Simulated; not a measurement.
**HfGe: convergence with scf exx energy threshold**

Crystal: HfGe.

```xyz
2
Lattice="3.5958 0.0000 0.0000 0.0000 3.5958 0.0000 0.0000 0.0000 3.5958" Properties=species:S:1:pos:R:3 pbc="T T T"
Hf    0.0000    0.0000    0.0000
Ge    1.7979    1.7979    1.7979
```

The cell was built by a generator and needn't be a form met in nature.

| Quantity | Value |
| --- | --- |
| Program | unnamed code |
| Task | convergence study |
| Functional | PBE0 |
| Potentials or basis | built-in PAW |
| Cutoff | 420 eV (not typed: the program's choice for these potentials) |
| k mesh | 4 × 4 × 4 |
| Occupations | cold, width 0.05 eV |
| Spin | no spin polarisation |

These are the settings of the first run; the series varies scf exx energy threshold, with any setting tied to it.

Hardware: 2 threads of Arm Neoverse V2, with other jobs on the host.

```csv
scf exx energy threshold,"energy less the tightest run, at zero smearing (meV/atom)",SCF cycles,CPU time (s),peak memory (GiB)
0.01,0.00,26,23,0.83
0.001,0.00,26,24,0.83
0.0001,0.00,26,24,0.83
1e-05,0.00,26,24,0.83
1e-06,0.00,28,25,0.83
1e-07,0.00,30,26,0.83
```

Against the tightest run, the energy stays within 1 meV/atom from 0.01 on. The tightest run that finished is the yardstick and may itself not be fully converged.

Caveat, for the tightest run too: the k mesh is coarse (spacing up to 0.44 Å⁻¹), so the values aren't converged, least of all with exact exchange. The run has no spin-orbit coupling, so splittings on Hf are missing.
